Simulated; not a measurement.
Method: DFT PBE, scalar-relativistic, plane waves, PAW, and for the lanthanide a 4f-in-core norm-conserving potential. Settings: cutoff 660 eV, Γ-centred meshes spaced at most about 0.3 Å⁻¹, and about 0.25 Å⁻¹ or finer for metals (2π included), Gaussian smearing. No spin polarisation.

All energies are static (0 K, no zero-point motion).

Compare these two cells of Pr2B, each relaxed at this level.

1.

Space group P-3m1 (No. 164). a = 3.861 Å, b = 3.861 Å, c = 6.723 Å, α = 90.00°, β = 90.00°, γ = 120.00°
```
atom  site  symmetry       x       y       z
  Pr    2d       3m.  0.3333  0.6667  0.2225
   B    1a      -3m.  0.0000  0.0000  0.0000
```

2.

Space group P6/mmm (No. 191). a = 7.031 Å, b = 7.031 Å, c = 3.750 Å, α = 90.00°, β = 90.00°, γ = 120.00°
```tsv
atom	site	symmetry	x	y	z
Pr	3g	mmm	0.0000	0.5000	0.5000
Pr	1a	6/mmm	0.0000	0.0000	0.0000
B	2c	-6m2	0.6667	0.3333	0.0000
```

Question: Which would you expect to be lower, and how large is the difference?

Answer: Cell 1 is lower, by 62 meV/atom. Cell 1 has the anti-cadmium iodide type, space group P-3m1 (No. 164), 28.9 Å³/atom and no gap on its mesh; cell 2 has space group P6/mmm (No. 191), 26.8 Å³/atom and no gap. Counting B atoms around Pr (those within 1.25 times the shortest such distance or 1.15 times the sum of covalent radii; the shortest distance is added where it is long for a bond; a slash parts the counts of unlike sites), cell 1 has Pr 3 and cell 2 has Pr 4/6 from 4.1 Å. The lower one is the more open, so pressure narrows the difference. Even the lower one lies +0.17 eV/atom against the reference forms of the elements (uncorrected), so neither is stable at this level. Both come from invented guesses.

Cells relaxed within their symmetry can be saddle points.

The lanthanide is trivalent by construction, without f bands, f moments or other valences.
